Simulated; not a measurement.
**BN: a single-point run**

The task is a single-point run on BN. The structure is shown as the input types it. The cell is built on a prototype (rocksalt) and needn't be the phase found in nature.

Computed with an electronic-structure code (density functional or hybrid calculation with the settings of its input, plane waves (as first typed), unless a step's input says otherwise).

### 1 The system as given

It takes space group Fm-3m (No. 225, cubic). The conventional cell has a = 3.492 Å, b = 3.492 Å, c = 3.492 Å, α = 90.00°, β = 90.00°, γ = 90.00°. B (site symmetry m-3m) is surrounded by 6 N at 1.75 Å. Around N (site symmetry m-3m) lie 6 B at 1.75 Å.

Coordinates:

```
B N
1.0
     0.00000    1.74583    1.74583
     1.74583    0.00000    1.74583
     1.74583    1.74583    0.00000
B N
1 1
Direct
  0.00000 0.00000 0.00000
  0.50000 0.50000 0.50000
```

### 2 Input and run

Input file input.yaml:

```yaml
crystal:
  lattice:
    - [0.0, 1.7458259346, 1.7458259346]
    - [1.7458259346, 0.0, 1.7458259346]
    - [1.7458259346, 1.7458259346, 0.0]
  atoms:
    - { symbol: B, position: [0.0, 0.0, 0.0] }
    - { symbol: "N", position: [0.5, 0.5, 0.5] }
kpoints:
  mp_grid: { grid: [8, 8, 8] }
hamiltonian:
  xc: pbe
scf:
  occupations: { method: fixed }
  n_extra_bands: 4
  max_iter: 60
output:
  forces: true
  stress: true
  eigenvalues: true
basis:
  ecutwfc: 80
```

The run is started by

```
$ dft run input.yaml --threads 4 --pin off --max-ram 3686MiB --backend cpu --events-out ev --progress --plain --runs-dir out
```

**Question.** How will this run end, and is anything wrong with its input?

The program finished normally, with warnings (band overlap at count, cutoff below recommended, metallic iterate). It gives a pressure of 33 GPa, which is large; a structure far from rest gives such values too, whatever the setting.

Look at the input: basis.ecutwfc is 80. The cutoff lies far under what these potentials need. The potentials' recommended cutoff is 420 eV.

Run again and compare: delete basis.ecutwfc (the default then holds).

Run times: of two timed runs behind this (inputs of 2 atoms), the shorter took 0.29 s of wall time and the longer 0.54 s, on 4 threads (processor not recorded). For example: PBE single point, 0.54 s. The program was a development build.
